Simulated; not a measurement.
These are results of DFT PBE, scalar-relativistic, plane waves, PAW, not measurements. All cells share a 420 eV cutoff and Γ-centred k meshes spaced at most about 0.3 Å⁻¹ (about 0.25 or finer for metals, 2π included). Spin is collinear in cells that carry moments; the others ran without spin or lost their moments.

Temperature and zero-point effects are left out.

Two forms of Ni2TeO2 were relaxed alike.

A. (no moments)

Space group Immm (No. 71). a = 3.486 Å, b = 3.573 Å, c = 11.104 Å, α = 90.00°, β = 90.00°, γ = 90.00°
```json
{"atom": "Ni", "site": "4j", "symmetry": "mm2", "x": "0.5000", "y": "0.0000", "z": "0.8272"}
{"atom": "Te", "site": "2a", "symmetry": "mmm", "x": "0.0000", "y": "0.0000", "z": "0.0000"}
{"atom": "O", "site": "4i", "symmetry": "mm2", "x": "0.5000", "y": "0.5000", "z": "0.7893"}
```

B. (parallel moments up to 0.4 μB)

Space group I4/mmm (No. 139). a = 3.695 Å, b = 3.695 Å, c = 12.274 Å, α = 90.00°, β = 90.00°, γ = 90.00°
```json
{"atom": "Ni", "site": "4e", "symmetry": "4mm", "x": "0.0000", "y": "0.0000", "z": "0.2073"}
{"atom": "Te", "site": "2a", "symmetry": "4/mmm", "x": "0.0000", "y": "0.0000", "z": "0.0000"}
{"atom": "O", "site": "4d", "symmetry": "-4m2", "x": "0.0000", "y": "0.5000", "z": "0.2500"}
```

Question: Which form is favoured at zero pressure, and by what margin per atom?

Answer: A is lower, by 50 meV/atom. A has space group Immm (No. 71), 13.8 Å³/atom and no gap on its mesh; B has space group I4/mmm (No. 139), 16.8 Å³/atom and no gap. Counting O or Te atoms around Ni (for each partner element, those within 1.25 times its shortest distance or 1.15 times the sum of covalent radii, where it is the nearest in units of that sum or under 1.3; a plus sign parts groups by distance over the sum of covalent radii), A has Ni 4+2 and B has Ni 5. Their magnetic states differ too. The denser one is the lower, and pressure would at first widen the difference. Both come from invented guesses.

Spin–orbit coupling, which can matter for Te, is left out. A magnetic state wasn't ruled out in cells without spin, among them Immm. No Hubbard U is applied to the 3d shell of Ni. Another magnetic order may lie lower. Cells relaxed within their symmetry can be saddle points.
